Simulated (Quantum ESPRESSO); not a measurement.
**SiSe in Quantum ESPRESSO: convergence with k mesh**

Input of the first run (k mesh 1 × 1 × 1); the others differ in this setting and in those tied to it:

The input pw.in:

```
&CONTROL
  calculation = 'scf'
  prefix = 'pwscf'
  outdir = './tmp'
  pseudo_dir = './pseudo'
  tprnfor = .true.
  tstress = .true.
  disk_io = 'nowf'
/
&SYSTEM
  ibrav = 0
  nat = 2
  ntyp = 2
  ecutwfc = 104
  nbnd = 21
  occupations = 'smearing'
  smearing = 'fd'
  degauss = 0.00999582
/
&ELECTRONS
  conv_thr = 4d-10
  electron_maxstep = 120
  mixing_beta = 0.5
/
ATOMIC_SPECIES
Si    28.0850 Si.upf
Se    78.9710 Se.upf
CELL_PARAMETERS angstrom
   3.5952000000    0.0000000000    0.0000000000
  -1.7976000000    3.1135300000    0.0000000000
   0.0000000000    0.0000000000    3.5987300000
ATOMIC_POSITIONS crystal
Si     0.7044770000    0.3382670000    0.5020380000
Se    -0.0330390000    0.0341810000    0.0304420000
K_POINTS automatic
1 1 1 0 0 0
```

Potentials or basis: PseudoDojo 0.4 SR PBE stringent.

Command:

```bash
$ OMP_NUM_THREADS=1 pw.x -in pw.in > pw.out
```

The cell isn't the ideal one: atoms moved at random, drawn with an rms of 0.15 Å.

The cell was built by a generator and needn't be a form met in nature.

Hardware: 1 thread of Arm Neoverse V1, on a shared host.

Question: The values tried are 1 × 1 × 1, 2 × 2 × 2, 3 × 3 × 2, 4 × 4 × 3, 4 × 4 × 4, 5 × 5 × 4, 6 × 6 × 5, 7 × 7 × 6, 8 × 8 × 7, loosest first. From which on does the gap on the mesh stay within 0.01 eV of the tightest run that finished?

Answer: From 2 × 2 × 2 on.

```tsv
k mesh	energy less the tightest run, at zero smearing (meV/atom)	pressure (GPa)	largest force (eV/Å)	gap on the mesh (eV)	SCF cycles	CPU time (s)	peak memory (GiB)
1 × 1 × 1	3667.94	55.27	1.659	2.366	9	2.4	0.06
2 × 2 × 2	521.55	9.17	0.368	0.000	9	13	0.07
3 × 3 × 2	-15.96	2.16	0.269	0.000	8	14	0.08
4 × 4 × 3	9.45	2.70	0.449	0.000	8	35	0.1
4 × 4 × 4	-25.19	2.01	0.405	0.000	8	48	0.11
5 × 5 × 4	-45.34	1.34	0.408	0.000	8	67	0.14
6 × 6 × 5	-8.33	1.63	0.362	0.000	8	120	0.2
7 × 7 × 6	-4.68	1.87	0.437	0.000	8	200	0.29
8 × 8 × 7	0.00	2.34	0.396	0.000	8	300	0.41
```

Not settled before the last step: the energy (to 1 meV/atom), the pressure (to 0.1 GPa), the largest force (to 0.005 eV/Å). Meshes of other sizes hit other points, so gaps and Fermi surfaces needn't settle smoothly. The tightest run that finished is the yardstick and may itself not be fully converged.

Quantum ESPRESSO was version 7.5.
